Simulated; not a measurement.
**Kick test of a cell of Co₃W**

It was reached by relaxing an invented guess, and it needn't be the stable form of this composition.

Level of theory: DFT PBE, scalar-relativistic, plane waves, PAW. Plane waves to 420 eV, a k mesh through Γ of 18×14×10 on the computed 4-atom cell and Gaussian smearing (0.10 eV); collinear spin from starting moments 0.9 0.9 0.9 0.0 μB.

The cell below (4 atoms, space group Pmmm (No. 47)) is relaxed within its symmetry.

```
Co W
1.0
     2.62970    0.00000    0.00000
     0.00000    3.51450    0.00000
     0.00000    0.00000    5.16207
Co W
3 1
Direct
  0.00000 0.00000 0.50000
  0.50000 0.50000 0.73519
  0.50000 0.50000 0.26481
  0.00000 0.00000 0.00000
```

For the test a repeat of it with 8 atoms (edges 3.51, 5.16, 5.26 Å) was strained at random (σ = 1.5 % a component), the atoms were moved at random (σ = 0.15 Å), and all was relaxed again on a coarse 6×4×4 mesh (in the run’s order of axes) with 0.20 eV smearing, with no symmetry imposed.

Spin–orbit coupling, which can matter for W, is left out. Another magnetic order may lie lower.

Question: Does it come back?

Answer: It returns, within 1 meV/atom of the unmoved cell on that mesh and with the same symmetry when read at 0.1 Å. So it is stable against the distortions that fit this cell and that this random move excites. Modes that don't fit the cell aren't tested.

Wall-clock times, where recorded: PBE single point (8 atoms), 12 s; PBE cell relaxation (2 runs, 4 to 8 atoms), 2.1 to 3 min each. They ran on 4 threads of Intel Xeon 6975P-C (Granite Rapids). The times give a sense of scale, and aren't a controlled comparison. The hosts were shared, so the times are rough. The program was a development build.
